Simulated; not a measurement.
Method: DFT PBE, scalar-relativistic, plane waves, PAW. All cells share a 420 eV cutoff and Γ-centred k meshes spaced at most about 0.3 Å⁻¹ (about 0.25 or finer for metals, 2π included). No spin polarisation.

All energies are static (0 K, no zero-point motion).

Question: Order these relaxed structures of Zr3SnSe by energy, lowest first, with the energy over the lowest of them.
A.

```
Zr Sn Se
1.0
     4.98217    0.00000    0.00000
     0.00000    4.98217    0.00000
     0.00000    0.00000    4.98217
Zr Sn Se
3 1 1
Direct
  0.00000 0.50000 0.50000
  0.50000 0.00000 0.50000
  0.50000 0.50000 0.00000
  0.00000 0.00000 0.00000
  0.50000 0.50000 0.50000
```

B.

```
Zr Sn Se
1.0
     4.21936    0.00000    0.00000
     0.00000    4.21936    0.00000
     0.00000    0.00000    7.19732
Zr Sn Se
3 1 1
Direct
  0.50000 0.50000 0.09261
  0.00000 0.50000 0.45036
  0.50000 0.00000 0.45036
  0.00000 0.00000 0.13916
  0.50000 0.50000 0.70941
```

C.

```
Zr Sn Se
1.0
     5.51338    0.00000    0.00000
     0.00000    5.51338    0.00000
     0.00000    0.00000    4.95476
Zr Sn Se
3 1 1
Direct
  0.50000 0.50000 0.00000
  0.00000 0.50000 0.50000
  0.50000 0.00000 0.50000
  0.00000 0.00000 0.50000
  0.50000 0.50000 0.50000
```

Answer: B (0 meV/atom), A (362 meV/atom), C (762 meV/atom). Forms: B P4mm; A antiperovskite type, Pm-3m; C P4/mmm. Counting Sn or Zr atoms around Se (for each partner element, those within 1.25 times its shortest distance or 1.15 times the sum of covalent radii, where it is the nearest in units of that sum or under 1.3): B has Se 5; A has Se 6; C has Se 6. All come from invented guesses.

Cells relaxed within their symmetry can be saddle points. Some candidate types were left out of the draw beforehand, so a known form may be missing.
